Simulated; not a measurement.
Two states of Na2Ti2Sb2O

```xyz
7
Lattice="0.0002 4.1801 -0.0003 4.1800 0.0002 0.0006 2.0890 2.0909 -8.3307" Properties=species:S:1:pos:R:3 pbc="T T T"
Sb    2.2175    2.0275   -6.2280
Sb    4.1885    4.0156   -2.0229
Na    2.0592    2.1459   -3.1010
Na    4.2261    4.2101   -5.1927
Ti    2.1451    4.0642   -8.3093
Ti    2.2114    4.0568   -0.1856
O     4.2909    4.1405   -8.2379
```

Method: PBE, with U_eff = 2.06 eV on Ti d (all-electron-ortho-atomic projectors); PAW, plane waves to 420 eV, 5×5×2 (shifted by 0.5, 0.5, 0.5 steps) mesh, gaussian occupations (width 0.0269 eV), atoms fixed.

State A: Ti5 up, Ti6 down (collinear spin). State B: Ti5 up, Ti6 up (collinear spin).

Which state is lower, and how do they differ?

State B is lower by 3.8 meV an atom at zero smearing.

```csv
state,free energy (meV/atom),largest moment in a small sphere (μB),net moment (μB/cell),gap on mesh (eV),pressure (GPa),largest force (eV/Å)
A,3.8,0.52,0.00,0.29,1.6,1.91
B,0.0,0.73,2.00,0.11,2.1,1.78
```

Origin: a strained cell with displaced atoms, so it need not be a known compound. Caveats: an odd or shifted mesh can miss the band edges, so this level's true gap may be smaller; no spin-orbit coupling, which can shift this gap by tenths of an eV; atoms or cell far from equilibrium.

Of two timed runs behind this (inputs of 7 atoms), the shorter took 2.2 min of wall time and the longer 2.8 min, on one thread (processor not recorded). The program was a development build.
